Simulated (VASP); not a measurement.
# SiS4 (I4/mmm) in VASP: a series of runs

Runs on SiS4. Level: PBE. Tasks: single point.

Program: VASP 6.6.1. These are calculated values, not measurements. Logs are shortened: lines on timing, memory, paths and dates and some standing lists are left out, and cuts for length are marked.

**1. Starting point**

Symmetry: I4/mmm, No. 139, tetragonal system. Conventional cell: a = 5.013 Å, b = 5.013 Å, c = 9.815 Å, α = 90.00°, β = 90.00°, γ = 90.00°. Around Si (site symmetry 4/mmm) lie 6 S at 2.33 to 2.51 Å. Around S (site symmetry 4mm) lie 1 Si at 2.33 Å. Around S (site symmetry mmm) lie 2 Si at 2.51 Å.

The cell was built by a generator and needn't be a form met in nature.

**2. Single point, PBE**

INCAR

```
PREC     = Accurate       # precision mode
ENCUT    = 520            # plane-wave cutoff, eV
EDIFF    = 1E-7           # SCF threshold, eV
ISMEAR   = 0              # smearing method
SIGMA    = 0.1            # smearing width, eV
LREAL    = F              # projectors in reciprocal space
LASPH    = T              # aspherical terms in the spheres
NELM     = 60             # most SCF steps
ALGO     = Normal         # electronic algorithm
ISIF     = 2              # what is computed and relaxed
LWAVE    = F              # write WAVECAR
LCHARG   = F              # write CHGCAR
GGA      = PE             # functional
NBANDS   = 22             # bands
```

KPOINTS

```
Automatic mesh
0
Gamma
  6 6 6
```

POSCAR

```
SiS4
1.0
   -2.5063793635      2.5063793635      4.9075526797
    2.5063793635     -2.5063793635      4.9075526797
    2.5063793635      2.5063793635     -4.9075526797
Si S
1 4
Direct
    0.0000000000      0.0000000000      0.0000000000
    0.2370000000      0.2370000000      0.0000000000
    0.7630000000      0.7630000000      0.0000000000
    0.5000000000      0.0000000000      0.5000000000
    0.0000000000      0.5000000000      0.5000000000
```

Potentials or basis: VASP PAW PBE potentials, release 64 (Si, S).

On the command line:

```sh
$ cat potpaw_PBE.64/Si/POTCAR potpaw_PBE.64/S/POTCAR > POTCAR
$ mpirun -np 1 vasp_std > vasp.out
```

OUTCAR:

```text
PREC = Accurate
   ENCUT = 520
   EDIFF = 1E-7
   ISMEAR = 0
   LREAL = F
   LASPH = T
   NELM = 60
   ISIF = 2
   GGA = PE

 ion  position               nearest neighbor table
   1  0.000  0.000  0.000-   2 2.33   3 2.33   4 2.51   5 2.51   5 2.51   4 2.51
   2  0.237  0.237  0.000-   1 2.33
   3  0.763  0.763  0.000-   1 2.33
   4  0.500  0.000  0.500-   1 2.51   1 2.51
   5  0.000  0.500  0.500-   1 2.51   1 2.51

  LATTYP: Found a body centered tetragonal cell.
 ALAT       =     5.0127587270
 C/A-ratio  =     1.9580246914

  Lattice vectors:

 A1 = (  -2.5063793635,   2.5063793635,   4.9075526797)
 A2 = (   2.5063793635,  -2.5063793635,   4.9075526797)
 A3 = (   2.5063793635,   2.5063793635,  -4.9075526797)

Analysis of symmetry for initial positions (statically):
=====================================================================
 Subroutine PRICEL returns:
 Original cell was already a primitive cell.

 Routine SETGRP: Setting up the symmetry group for a
 body centered tetragonal supercell.

 Subroutine GETGRP returns: Found 16 space group operations
 (whereof 16 operations were pure point group operations)
 out of a pool of 16 trial point group operations.

The static configuration has the point symmetry D_4h.

Analysis of symmetry for dynamics (positions and initial velocities):
=====================================================================
 Subroutine PRICEL returns:
 Original cell was already a primitive cell.

 Routine SETGRP: Setting up the symmetry group for a
 body centered tetragonal supercell.

 Subroutine GETGRP returns: Found 16 space group operations
 (whereof 16 operations were pure point group operations)
 out of a pool of 16 trial point group operations.

The dynamic configuration has the point symmetry D_4h.

 Subroutine INISYM returns: Found 16 space group operations
 (whereof 16 operations are pure point group operations),
 and found     1 'primitive' translations

----------------------------------------------------------------------------------------

                                     Primitive cell

  volume of cell :     123.3158

  direct lattice vectors                    reciprocal lattice vectors
    -2.506379363  2.506379363  4.907552680     0.000000000  0.199490950  0.101883776
     2.506379363 -2.506379363  4.907552680     0.199490950  0.000000000  0.101883776
     2.506379363  2.506379363 -4.907552680     0.199490950  0.199490950  0.000000000

[... 92 lines left out ...]
   NSW    =      0    number of steps for IOM
   IBRION =     -1    ionic relax: 0-MD 1-quasi-New 2-CG
   NFREE  =      0    steps in history (QN), initial steepest desc. (CG)
   ISIF   =      2    stress and relaxation
   ISYM   =      2    0-nonsym 1-usesym 2-fastsym
   POTIM  = 0.5000    time-step for ionic-motion
   TEBEG  =    0.0;   TEEND  =   0.0 temperature during run
   PSTRESS=    0.0 pullay stress
   NELECT =      28.0000    total number of electrons
   NUPDOWN=      -1.0000    fix difference up-down
   EMIN   =  10.00;   EMAX   =-10.00  energy-range for DOS
   EFERMI =   0.00;   METHOD = LEGACY
   ISMEAR =     0;   SIGMA  =   0.10  broadening in eV -4-tet -1-fermi 0-gaus
   EFERMI_NEDOS =   21; number of points for ismear=-14 and -15
   IALGO  =     38    algorithm
   IMIX   =      4    mixing-type and parameters
     AMIX     =   0.40;   BMIX     =  1.00
     AMIX_MAG =   1.60;   BMIX_MAG =  1.00
  volume/ion in A,a.u.               =      24.66       166.44
  Fermi-wavevector in a.u.,A,eV,Ry     =   0.998745  1.887355 13.571699  0.997492
  Thomas-Fermi vector in A             =   2.130989
   LORBIT       =      0    0 simple, 1 ext, 2 COOP (PROOUT), +10 PAW based schemes
   GGA     = PE    functional components
   LHFCALC =     F    Hartree Fock is set to
   AEXX    =    0.0000 exact exchange contribution
   IVDW    =     0    specifies the selected vdW correction
   LEPSILON=     F    determine dielectric tensor
   LRPA    =     F    only Hartree local field effects (RPA)
 non-spin polarized calculation
 Gauss-broadening in eV      SIGMA  =   0.10
  energy-cutoff  :      520.00
  volume of cell :      123.32
 maximum number of plane-waves:      3342
 NGX is ok and might be reduce to    48
   NGX = 23   NGY = 23   NGZ = 23

 number of electron      28.0000000 magnetization

 Free energy of the ion-electron system (eV)
  ---------------------------------------------------
  ext. energy  EPLUGINS =         0.00000000
  ---------------------------------------------------
  free energy    TOTEN  =       -18.05179657 eV

  energy without entropy =      -18.02083388  energy(sigma->0) =      -18.03631522

 E-fermi :   2.0521     XC(G=0):  -8.7897

 val. band max:        2.0454852076   @ k =   0.3333   0.0000  -0.0000
 cond. band min:       2.0689896362   @ k =   0.1667   0.1667   0.1667
 fundamental gap:      0.0235044286
 Fermi energy:         2.0520986254

 k-point     1 :       0.0000    0.0000    0.0000
  band No.  band energies     occupation
      1     -11.3018      2.00000
      2      -9.2164      2.00000
      3      -8.9886      2.00000
      4      -8.9176      2.00000
      5      -3.2489      2.00000
      6      -2.4300      2.00000
[... 589 lines left out ...]
     21       9.2790      0.00000
     22       9.3557      0.00000

 [... further k-points ...]

------------------------ aborting loop because EDIFF is reached ----------------------------------------

  FORCE on cell =-STRESS in cart. coord.  units (eV):
  Direction    XX          YY          ZZ          XY          YZ          ZX
  --------------------------------------------------------------------------------------
  -------------------------------------------------------------------------------------
  Total       -6.8508383     -6.8508383    -10.2920483      0.0000000     -0.0000000      0.0000000
  in kB      -89.0093692    -89.0093692   -133.7192170      0.0000000     -0.0000000      0.0000000
  external PRESSURE =    -103.9126518 kB  Pullay stress =       0.0000000 kB

 VOLUME and BASIS-vectors are now :
 -----------------------------------------------------------------------------
  energy-cutoff  :      520.00
  volume of cell :      123.32
      direct lattice vectors                 reciprocal lattice vectors
    -2.506379363  2.506379363  4.907552680     0.000000000  0.199490950  0.101883776
     2.506379363 -2.506379363  4.907552680     0.199490950  0.000000000  0.101883776
     2.506379363  2.506379363 -4.907552680     0.199490950  0.199490950  0.000000000

 POSITION                                       TOTAL-FORCE (eV/Angst)
 -----------------------------------------------------------------------------------
      0.00000      0.00000      0.00000         0.000000      0.000000      0.000000
      0.00000      0.00000      2.32618        -0.000000     -0.000000     -1.748646
      0.00000      0.00000      7.48893        -0.000000     -0.000000      1.748646
      0.00000      2.50638      0.00000         0.000000      0.000000      0.000000
      2.50638      0.00000      0.00000         0.000000      0.000000     -0.000000
 -----------------------------------------------------------------------------------
    total drift:                                0.000000      0.000000     -0.000000

  FREE ENERGIE OF THE ION-ELECTRON SYSTEM (eV)
  ---------------------------------------------------
  free  energy   TOTEN  =       -18.0517965685 eV

  energy  without entropy=      -18.0208338794  energy(sigma->0) =      -18.03631522
```

Wall time 4.1 min (1 thread of Intel Xeon Platinum 8175M at 2.50GHz (Skylake/Cascade Lake), shared host); peak memory 0.33 GiB.

What came out:

* Free energy: -18.0518 eV
* Pressure: -10.4 GPa
* Largest force: 1.749 eV/Å
* Band gap on the k mesh: none (metal or under the smearing width)

Forces in eV/Å, atoms in the order of the input:
```
Si   0.000  0.000  0.000
S    0.000  0.000 -1.749
S    0.000  0.000  1.749
S    0.000  0.000  0.000
S    0.000  0.000  0.000
```

Stress tensor (GPa, compression positive):
```
 -8.90   0.00   0.00
  0.00  -8.90   0.00
  0.00   0.00 -13.37
```

Caveat: forces of over 1 eV/Å show positions far from the minimum, so gaps and moduli don't describe the material at rest.

**3. Single point, PBE**

This run uses another cell than the first one, of 25.47 Å³/atom, 1.033 times its volume.

INCAR

```
PREC = Accurate ; ENCUT = 520
EDIFF = 1E-6 ; ISMEAR = 0
SIGMA = 0.1 ; LREAL = False
LASPH = True ; NELM = 100
ALGO = Normal ; ISIF = 2
LWAVE = False ; LCHARG = False
GGA = PE ; NBANDS = 22
```

KPOINTS

```
regular mesh
0
Gamma
  6 6 6
```

POSCAR

```
SiS4
1.0
   -2.3632499393      2.3632499393      5.7016845458
    2.3632499393     -2.3632499393      5.7016845458
    2.3632499393      2.3632499393     -5.7016845458
Si S
1 4
Direct
    0.0000000000      0.0000000000      0.0000000000
    0.7500000000      0.2500000000      0.5000000000
    0.2500000000      0.7500000000      0.5000000000
    0.3829900000      0.3829900000      0.0000000000
    0.6170100000      0.6170100000      0.0000000000
```

Potentials or basis: VASP PAW PBE potentials, release 64 (Si, S).

On the command line:

```sh
$ cat potpaw_PBE.64/Si/POTCAR potpaw_PBE.64/S/POTCAR > POTCAR
$ mpirun -np 1 vasp_std > vasp.out
```

Run time: 3.6 min. Hardware: 1 thread of Intel Xeon Platinum 8175M at 2.50GHz (Skylake/Cascade Lake), shared host; peak memory 0.35 GiB.

It converged, with:

```
Free energy            : -14.3789 eV
Pressure               : -9.3 GPa
Largest force          : 0.359 eV/Å
Band gap on the k mesh : none (metal or under the smearing width)
```

Forces in eV/Å, atoms in the order of the input:
```
Si   0.000  0.000  0.000
S    0.000  0.000  0.000
S    0.000  0.000  0.000
S    0.000  0.000  0.359
S    0.000  0.000 -0.359
```

Stress tensor (GPa, compression positive):
```
 -7.60   0.00   0.00
  0.00  -7.60   0.00
  0.00   0.00 -12.70
```

Levels at points of the mesh, in eV from the Fermi level:
```
           k point  band 10  band 11  band 12  band 13  band 14  band 15  band 16  band 17  band 18  band 19
(0.00, 0.00, 0.00)    -2.88    -2.40    -1.61    -0.51    -0.37    -0.37     0.90     0.90     2.02     2.02
(0.50, 0.00, 0.00)    -3.03    -2.12    -0.81    -0.26    -0.15     0.03     0.19     1.09     1.21     1.30
(0.50, 0.50, 0.00)    -2.81    -1.01    -0.56     0.05     0.06     0.36     0.44     1.20     1.26     1.32
(0.50, 0.50, 0.50)    -2.39    -1.43    -1.05    -0.35    -0.35     0.08     0.61     0.61     0.61     1.37
```

**4. Single point, PBE**

This run uses another cell than the first one, of 21.07 Å³/atom, 0.854 times its volume.

INCAR

```
SYSTEM = SiS4
ALGO = Normal
EDIFF = 1E-6
ENCUT = 520
GGA = PE
ISIF = 2
ISMEAR = 0
LASPH = .TRUE.
LCHARG = .FALSE.
LREAL = .FALSE.
LWAVE = .FALSE.
NBANDS = 22
NELM = 80
PREC = Accurate
SIGMA = 0.1
```

KPOINTS

```
k-points
0
G
  4 4 4
  0 0 0
```

POSCAR

```
SiS4
1.0
   -2.9752300557      2.9752300557      2.9752300557
    2.9752300557     -2.9752300557      2.9752300557
    2.9752300557      2.9752300557     -2.9752300557
Si S
1 4
Direct
    0.0000000000      0.0000000000      0.0000000000
    0.4184776343      0.4184776343      0.4184776343
    0.5815223657      0.0000000000      0.0000000000
    0.0000000000      0.0000000000      0.5815223657
    0.0000000000      0.5815223657      0.0000000000
```

On the command line:

```sh
$ cat potpaw_PBE.64/Si/POTCAR potpaw_PBE.64/S/POTCAR > POTCAR
$ mpirun -np 1 vasp_std > vasp.out
```

It took 21 s on 1 thread of Intel Xeon Platinum 8175M at 2.50GHz (Skylake/Cascade Lake), shared host; peak memory 0.22 GiB.

It converged, with:

| Item | Value |
| --- | --- |
| Free energy | -19.9842 eV |
| Pressure | 0.0 GPa |
| Largest force | 0.021 eV/Å |
| Band gap on the k mesh | none (metal or under the smearing width) |

Forces in eV/Å, atoms in the order of the input:
```
Si   0.000  0.000  0.000
S   -0.012 -0.012 -0.012
S   -0.012  0.012  0.012
S    0.012  0.012 -0.012
S    0.012 -0.012  0.012
```

Levels at points of the mesh, in eV from the Fermi level:
```csv
k point,band 11,band 12,band 13,band 14,band 15,band 16
"(0.00, 0.00, 0.00)",-2.90,0.20,0.20,0.20,0.25,0.25
"(0.50, 0.00, 0.00)",-2.06,-1.82,-0.76,-0.32,-0.27,0.06
"(0.50, 0.50, 0.50)",-1.52,-1.52,-1.52,1.19,1.19,1.19
```

Caveat: the k mesh is coarse (spacing up to 0.37 Å⁻¹), so the values aren't converged.

**5. The runs side by side**

| cell | k mesh | mesh quality | gap on the mesh (eV) | pressure (GPa) | largest force (eV/Å) |
| --- | --- | --- | --- | --- | --- |
| I4/mmm, 24.66 Å³/atom | 6 × 6 × 6 | not flagged | none | -10.4 | 1.75 |
| I4/mmm, 25.47 Å³/atom | 6 × 6 × 6 | not flagged | none | -9.3 | 0.36 |
| I-43m, 21.07 Å³/atom | 4 × 4 × 4 | coarse | none | 0.0 | 0.02 |

Alike in all rows: task single point; level PBE; potentials or basis VASP PAW PBE potentials, release 64 (Si, S); no spin polarisation; cutoff (eV) 520; smearing gaussian 0.1 eV.

Caveats: some runs use coarse meshes; forces of over 1 eV/Å show positions far from the minimum, so gaps and moduli don't describe the material at rest (some runs).

Absolute energies hang on the potentials; compare differences alone.
